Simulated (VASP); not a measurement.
# InGaN2 (P3m1) in VASP: relaxation of cell and atoms with PBEsol

Aim: the relaxation of cell and atoms of InGaN2 with PBEsol.

All numbers are computed with VASP 6.6.1; they aren't measurements. Logs are shortened: lines on timing, memory, paths and dates and some standing lists are left out, and cuts for length are marked.

## 1. Starting point

It takes space group P3m1 (No. 156, trigonal). Conventional cell: a = 3.365 Å, b = 3.365 Å, c = 5.479 Å, α = 90.00°, β = 90.00°, γ = 120.00°. Around In (site symmetry 3m) lie 4 N at 2.06 Å. Ga (site symmetry 3m) is surrounded by 4 N at 2.06 Å. N (site symmetry 3m) has 3 Ga at 2.06 Å and 1 In at 2.06 Å as nearest neighbours. N (site symmetry 3m) has 3 In at 2.06 Å and 1 Ga at 2.06 Å as nearest neighbours.

The cell comes from a database or a generator and needn't be the stable form of this composition.

## 2. Relaxation of cell and atoms, PBEsol

The input, INCAR:

```
PREC = Accurate
ENCUT = 600
EDIFF = 1E-7
ISMEAR = 0
SIGMA = 0.02
LREAL = F
LASPH = T
NELM = 100
ALGO = Normal
ISIF = 3
LWAVE = F
LCHARG = F
GGA = PS
IBRION = 2
NSW = 60
EDIFFG = -0.005
```

The input, KPOINTS:

```
Automatic mesh
0
Gamma
  4 4 2
```

The input, POSCAR:

```
InGaN2
1.0
    3.3647748500      0.0000000000      0.0000000000
   -1.6823874200      2.9139805000      0.0000000000
    0.0000000000      0.0000000000      5.4786749400
In Ga N
1 1 2
Direct
    0.6666666700      0.3333333300      0.4990837100
    0.3333333300      0.6666666700      0.9990837100
    0.6666666700      0.3333333300      0.8759162900
    0.3333333300      0.6666666700      0.3759162900
```

Potentials or basis: VASP PAW PBE potentials, release 64 (In_d, Ga_d, N).

On the command line:

```bash
$ cat potpaw_PBE.64/In_d/POTCAR potpaw_PBE.64/Ga_d/POTCAR potpaw_PBE.64/N/POTCAR > POTCAR
$ mpirun -np 1 vasp_std > vasp.out
```

OUTCAR:

```text
PREC = Accurate
   ENCUT = 600
   EDIFF = 1E-7
   ISMEAR = 0
   LREAL = F
   LASPH = T
   NELM = 100
   ISIF = 3
   GGA = PS
   IBRION = 2
   NSW = 60
   EDIFFG = -0.005

 ion  position               nearest neighbor table
   1  0.667  0.333  0.499-   4 2.06   4 2.06   4 2.06   3 2.06   2 3.36   2 3.36   2 3.36   2 3.36
                             2 3.36   2 3.36
   2  0.333  0.667  0.999-   3 2.06   3 2.06   3 2.06   4 2.06   1 3.36   1 3.36   1 3.36   1 3.36
                             1 3.36   1 3.36
   3  0.667  0.333  0.876-   2 2.06   2 2.06   2 2.06   1 2.06
   4  0.333  0.667  0.376-   1 2.06   1 2.06   1 2.06   2 2.06

  LATTYP: Found a hexagonal cell.
 ALAT       =     3.3647748500
 C/A-ratio  =     1.6282441424

  Lattice vectors:

 A1 = (   3.3647748500,   0.0000000000,   0.0000000000)
 A2 = (  -1.6823874200,   2.9139805000,   0.0000000000)
 A3 = (   0.0000000000,   0.0000000000,   5.4786749400)

Analysis of symmetry for initial positions (statically):
=====================================================================
 Subroutine PRICEL returns:
 Original cell was already a primitive cell.

 Routine SETGRP: Setting up the symmetry group for a
 hexagonal supercell.

 Subroutine GETGRP returns: Found  6 space group operations
 (whereof  6 operations were pure point group operations)
 out of a pool of 24 trial point group operations.

The static configuration has the point symmetry C_3v.

Analysis of symmetry for dynamics (positions and initial velocities):
=====================================================================
 Subroutine PRICEL returns:
 Original cell was already a primitive cell.

 Routine SETGRP: Setting up the symmetry group for a
 hexagonal supercell.

 Subroutine GETGRP returns: Found  6 space group operations
 (whereof  6 operations were pure point group operations)
 out of a pool of 24 trial point group operations.

The dynamic configuration has the point symmetry C_3v.

 Subroutine INISYM returns: Found  6 space group operations
 (whereof  6 operations are pure point group operations),
 and found     1 'primitive' translations

----------------------------------------------------------------------------------------

                                     Primitive cell

  volume of cell :      53.7178

  direct lattice vectors                    reciprocal lattice vectors
     3.364774850  0.000000000  0.000000000     0.297196705  0.171586597  0.000000000
    -1.682387420  2.913980500  0.000000000     0.000000000  0.343173196  0.000000000
     0.000000000  0.000000000  5.478674940     0.000000000  0.000000000  0.182525886

  length of vectors
     3.364774850  3.364774849  5.478674940     0.343173195  0.343173196  0.182525886

  position of ions in fractional coordinates (direct lattice)
     0.666666670  0.333333330  0.499083710
     0.333333330  0.666666670  0.999083710
     0.666666670  0.333333330  0.875916290
     0.333333330  0.666666670  0.375916290

  ion indices of the primitive-cell ions
   primitive index   ion index
                 1           1
                 2           2
                 3           3
                 4           4

----------------------------------------------------------------------------------------

 KPOINTS: Automatic mesh

Automatic generation of k-mesh.
 Grid dimensions read from file:
 generate k-points for:    4    4    2

 Generating k-lattice:

  Cartesian coordinates                     Fractional coordinates (reciprocal lattice)
     0.074299176  0.042896649  0.000000000     0.250000000  0.000000000  0.000000000
     0.000000000  0.085793299  0.000000000     0.000000000  0.250000000  0.000000000
     0.000000000  0.000000000  0.091262943     0.000000000  0.000000000  0.500000000

  Length of vectors
     0.085793299  0.085793299  0.091262943

  Shift w.r.t. Gamma in fractional coordinates (k-lattice)
     0.000000000  0.000000000  0.000000000

 Subroutine IBZKPT returns following result:
 ===========================================

 Found      8 irreducible k-points:

 Following reciprocal coordinates:
            Coordinates               Weight
  0.000000  0.000000  0.000000      1.000000
  0.250000  0.000000  0.000000      6.000000
  0.500000  0.000000  0.000000      3.000000
  0.250000  0.250000  0.000000      6.000000
  0.000000  0.000000  0.500000      1.000000
  0.250000  0.000000  0.500000      6.000000
  0.500000  0.000000  0.500000      3.000000
  0.250000  0.250000  0.500000      6.000000
   k-points           NKPTS =      8   k-points in BZ     NKDIM =      8   number of bands    NBANDS=     22
   number of dos      NEDOS =    301   number of ions     NIONS =      4
   total plane-waves  NPLWV =  37632
   dimension x,y,z NGX =    28 NGY =   28 NGZ =   48
   dimension x,y,z NGXF=    56 NGYF=   56 NGZF=   96
   ions per type =               1   1   2
   NGX,Y,Z   is equivalent  to a cutoff of  13.83, 13.83, 14.57 a.u.
   NGXF,Y,Z  is equivalent  to a cutoff of  27.67, 27.67, 29.13 a.u.
 SYSTEM =  unknown system
   PREC   = accura    normal or accurate (medium, high low for compatibility)
   ISTART =      0    job   : 0-new  1-cont  2-samecut
   ICHARG =      2    charge: 1-file 2-atom 10-const
   ISPIN  =      1    spin polarized calculation?
   LNONCOLLINEAR =      F non collinear calculations
   LSORBIT =      F    spin-orbit coupling
   LASPH  =      T    aspherical Exc in radial PAW
   ENCUT  =  600.0 eV  44.10 Ry    6.64 a.u.   6.72  6.72 10.94*2*pi/ulx,y,z
   NELM   =    100;   NELMIN=  2; NELMDL= -5     # of ELM steps
   EDIFF  = 0.1E-06   stopping-criterion for ELM
   LREAL  =      F    real-space projection
   EDIFFG = -.5E-02   stopping-criterion for IOM
   NSW    =     60    number of steps for IOM
   IBRION =      2    ionic relax: 0-MD 1-quasi-New 2-CG
   NFREE  =      1    steps in history (QN), initial steepest desc. (CG)
   ISIF   =      3    stress and relaxation
   ISYM   =      2    0-nonsym 1-usesym 2-fastsym
   POTIM  = 0.5000    time-step for ionic-motion
   TEBEG  =    0.0;   TEEND  =   0.0 temperature during run
   PSTRESS=    0.0 pullay stress
   NELECT =      36.0000    total number of electrons
   NUPDOWN=      -1.0000    fix difference up-down
   EMIN   =  10.00;   EMAX   =-10.00  energy-range for DOS
   EFERMI =   0.00;   METHOD = LEGACY
   ISMEAR =     0;   SIGMA  =   0.02  broadening in eV -4-tet -1-fermi 0-gaus
   EFERMI_NEDOS =   21; number of points for ismear=-14 and -15
   IALGO  =     38    algorithm
   IMIX   =      4    mixing-type and parameters
     AMIX     =   0.40;   BMIX     =  1.00
     AMIX_MAG =   1.60;   BMIX_MAG =  1.00
  volume/ion in A,a.u.               =      13.43        90.63
  Fermi-wavevector in a.u.,A,eV,Ry     =   1.432637  2.707292 27.925275  2.052450
  Thomas-Fermi vector in A             =   2.552243
   LORBIT       =      0    0 simple, 1 ext, 2 COOP (PROOUT), +10 PAW based schemes
   GGA     = PS    functional components
   LHFCALC =     F    Hartree Fock is set to
   AEXX    =    0.0000 exact exchange contribution
   IVDW    =     0    specifies the selected vdW correction
   LEPSILON=     F    determine dielectric tensor
   LRPA    =     F    only Hartree local field effects (RPA)
 conjugate gradient relaxation of ions
 non-spin polarized calculation
 Gauss-broadening in eV      SIGMA  =   0.02
  energy-cutoff  :      600.00
  volume of cell :       53.72
 maximum number of plane-waves:      1822
 NGX is ok and might be reduce to    28
   NGX = 13   NGY = 13   NGZ = 21

--------------------------------------- Ionic step        1  -------------------------------------------

 number of electron      36.0000007 magnetization

 Free energy of the ion-electron system (eV)
  ---------------------------------------------------
  ext. energy  EPLUGINS =         0.00000000
  ---------------------------------------------------
  free energy    TOTEN  =       -24.04156498 eV

  energy without entropy =      -24.04156498  energy(sigma->0) =      -24.04156498

------------------------ aborting loop because EDIFF is reached ----------------------------------------

  FORCE on cell =-STRESS in cart. coord.  units (eV):
  Direction    XX          YY          ZZ          XY          YZ          ZX
  --------------------------------------------------------------------------------------
  -------------------------------------------------------------------------------------
  Total        0.8680945      0.8680945      0.2943609      0.0000000      0.0000000     -0.0000000
  in kB       25.8916311     25.8916311      8.7795553      0.0000000      0.0000000     -0.0000000
  external PRESSURE =      20.1876058 kB  Pullay stress =       0.0000000 kB
[... 95 lines left out ...]
  FREE ENERGIE OF THE ION-ELECTRON SYSTEM (eV)
  ---------------------------------------------------
  free  energy   TOTEN  =       -24.3075544022 eV

  energy  without entropy=      -24.3075544022  energy(sigma->0) =      -24.30755440

[... ionic steps 4 to 10 ...]

--------------------------------------- Ionic step       11  -------------------------------------------

 number of electron      36.0000005 magnetization

------------------------ aborting loop because EDIFF is reached ----------------------------------------

  FORCE on cell =-STRESS in cart. coord.  units (eV):
  Direction    XX          YY          ZZ          XY          YZ          ZX
  --------------------------------------------------------------------------------------
  -------------------------------------------------------------------------------------
  Total        0.0042303      0.0042303      0.0166875      0.0000000      0.0000000     -0.0000000
  in kB        0.1267162      0.1267162      0.4998614      0.0000000      0.0000000     -0.0000000
  external PRESSURE =       0.2510979 kB  Pullay stress =       0.0000000 kB
[... 61 lines left out ...]
  energy  without entropy=      -24.3341343960  energy(sigma->0) =      -24.33413440

--------------------------------------- Ionic step       13  -------------------------------------------

 number of electron      36.0000005 magnetization

 Free energy of the ion-electron system (eV)
  ---------------------------------------------------
  ext. energy  EPLUGINS =         0.00000000
  ---------------------------------------------------
  free energy    TOTEN  =       -24.33413636 eV

  energy without entropy =      -24.33413636  energy(sigma->0) =      -24.33413636

 E-fermi :   6.2291     XC(G=0): -11.3948

 val. band max:        6.1178818300   @ k =   0.0000   0.0000   0.0000
 cond. band min:       6.4176249967   @ k =   0.0000   0.0000   0.0000
 fundamental gap:      0.2997431668
 Fermi energy:         6.2291121623

 k-point     1 :       0.0000    0.0000    0.0000
  band No.  band energies     occupation
      1      -9.2826      2.00000
      2      -8.9116      2.00000
      3      -7.5572      2.00000
      4      -7.5572      2.00000
      5      -7.5135      2.00000
      6      -7.3979      2.00000
[... 220 lines left out ...]
  FREE ENERGIE OF THE ION-ELECTRON SYSTEM (eV)
  ---------------------------------------------------
  free  energy   TOTEN  =       -24.3341363583 eV

  energy  without entropy=      -24.3341363583  energy(sigma->0) =      -24.33413636

 reached required accuracy - stopping structural energy minimisation
```

Run time: 2.2 min. Hardware: 1 thread of Intel Xeon Platinum 8375C at 2.90GHz (Ice Lake), shared host; peak memory 0.2 GiB.

What came out:

```yaml
Free_energy: -24.3341 eV
Relaxed_volume: 13.38 Å³/atom
Relaxed_cell: a = 3.355 Å, b = 3.355 Å, c = 5.488 Å, α = 90.00°, β = 90.00°, γ = 120.00°
Space_group_after_relaxing_to_0.05_Å: P3m1 (No. 156)
Energy_gained_by_relaxing: 73.1 meV/atom
Ionic_steps: 13
Pressure_after_relaxing: 0.0 GPa
Largest_force_after_relaxing: 0.004 eV/Å
Band_gap_on_the_k_mesh: 0.30 eV, direct
```

Forces on the atoms (eV/Å):
```
In   0.000  0.000  0.001
Ga   0.000  0.000  0.004
N    0.000  0.000 -0.002
N    0.000  0.000 -0.003
```

Step by step:
| step | energy change (eV) | largest force (eV/Å) | pressure (GPa) | volume (Å³) |
| --- | --- | --- | --- | --- |
| 1 | 0.0000 | 2.3615 | 2.02 | 53.72 |
| 2 | -0.2655 | 0.3554 | -3.80 | 55.04 |
| 3 | -0.2660 | 0.3414 | -3.65 | 54.99 |
| 4 | -0.2799 | 0.3077 | 2.65 | 52.71 |
| 5 | -0.2876 | 0.2662 | 0.15 | 53.54 |
| 6 | -0.2915 | 0.1186 | 0.16 | 53.45 |
| 7 | -0.2915 | 0.1076 | 0.15 | 53.46 |
| 8 | -0.2923 | 0.0523 | -0.09 | 53.53 |
| 9 | -0.2924 | 0.0433 | -0.16 | 53.55 |
| 10 | -0.2926 | 0.0109 | 0.06 | 53.48 |
| 11 | -0.2926 | 0.0074 | 0.03 | 53.49 |
| 12 | -0.2926 | 0.0073 | 0.02 | 53.49 |
| 13 | -0.2926 | 0.0043 | -0.01 | 53.50 |

Final structure:
```
In Ga N
1.0
     3.35510    0.00000    0.00000
    -1.67755    2.90560    0.00000
     0.00000    0.00000    5.48805
In Ga N
1 1 2
Direct
  0.66667 0.33333 0.50059
  0.33333 0.66667 0.00193
  0.66667 0.33333 0.89578
  0.33333 0.66667 0.35170
```

Levels at points of the mesh, in eV from the valence-band top:
```
           k point  band 16  band 17  band 18  band 19  band 20  band 21
(0.00, 0.00, 0.00)    -0.33     0.00     0.00     0.30     3.24     7.43
(0.50, 0.00, 0.00)    -2.75    -2.21    -0.92     3.92     4.84     5.01
(0.00, 0.00, 0.50)    -1.01    -0.26    -0.26     2.53     3.18     6.46
(0.50, 0.00, 0.50)    -2.21    -1.67    -1.53     3.22     3.71     6.26
```

Caveat: the k mesh is coarse (spacing up to 0.57 Å⁻¹), so the values aren't converged; the PAW data sets were made with another functional, which shifts forces and pressure a little; spin-orbit coupling is left out, which moves the levels of the heavy elements.
